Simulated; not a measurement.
Computed with an electronic-structure code, DFT PBE, scalar-relativistic, plane waves, PAW. All cells share a 420 eV cutoff and Γ-centred k meshes spaced about 0.3 Å⁻¹ or finer (0.25 for metals, 2π included). No spin polarisation.

These are static total energies at zero pressure.

Two forms of Mg2GeN2 were relaxed alike.

A.

```xyz
10
Lattice="3.0780 -3.0579 0.0000 3.0780 3.0579 0.0000 -1.5427 0.0000 7.1434" Properties=species:S:1:pos:R:3 pbc="T T T"
Mg    1.5709    0.0000    2.0406
Mg    3.0424    0.0000    5.1027
Mg    4.5882    0.0000    2.0502
Mg    0.0251    0.0000    5.0931
Ge    3.0780    1.8036    0.0000
Ge    3.0780   -1.8036    0.0000
N     1.5334    1.5124    5.2429
N     3.0799    1.5124    1.9005
N     3.0799   -1.5124    1.9005
N     1.5334   -1.5124    5.2429
```

B.

```xyz
10
Lattice="4.5275 -2.5750 0.0000 4.5275 2.5750 0.0000 -1.0137 0.0000 5.5272" Properties=species:S:1:pos:R:3 pbc="T T T"
Mg    2.5827    0.9578    1.4633
Mg    5.9656    0.9578    1.3003
Mg    5.4587   -0.9578    4.0639
Mg    2.0758   -0.9578    4.2269
Ge    4.2741   -1.7206    1.3818
Ge    3.7673    1.7206    4.1454
N     0.4098    0.0641    5.3767
N     7.1248    0.0641    2.9141
N     7.6316   -0.0641    0.1505
N     0.9166   -0.0641    2.6131
```

**Question.** Which would you expect to be lower, and how large is the difference?

**Answer.** B is lower, by 40 meV/atom. A has space group C2/m (No. 12), 13.4 Å³/atom and no gap on its mesh; B has space group C2/c (No. 15), 12.9 Å³/atom and a gap of 0.88 eV. Counting N atoms around Ge and Mg (those within 1.25 times the shortest such distance or 1.15 times the sum of covalent radii; a plus sign parts nearer from farther groups), A has Mg 4, Ge 2 and B has Mg 4, Ge 2+2. A holds Ge–Ge pairs (shortest 2.51 Å); in B the shortest Ge–Ge distance is 3.29 Å. The denser one is the lower, and pressure would at first widen the difference. Both come from trial cells of a structure search, whose lowest cell (R3m, 13.7 Å³/atom) lies 263 meV/atom below the lower of the two.

Kohn–Sham gaps at this level usually fall short of measured ones. Cells relaxed within their symmetry can be saddle points. Some structure types and database cells were kept out of the candidates from the start, so a known form may be missing.

Cost: 3 of the runs behind this (PBE cell relaxation; inputs of 5 to 10 atoms) needed 2.2 to 6.6 min of wall time each, on one thread of Arm Neoverse V2. Launch command: `dft run input.yaml --threads 1 --pin off --max-ram 2560MiB --backend cpu --events-out ev --progress --plain --runs-dir out`. The hosts were shared, and the program was a development build.
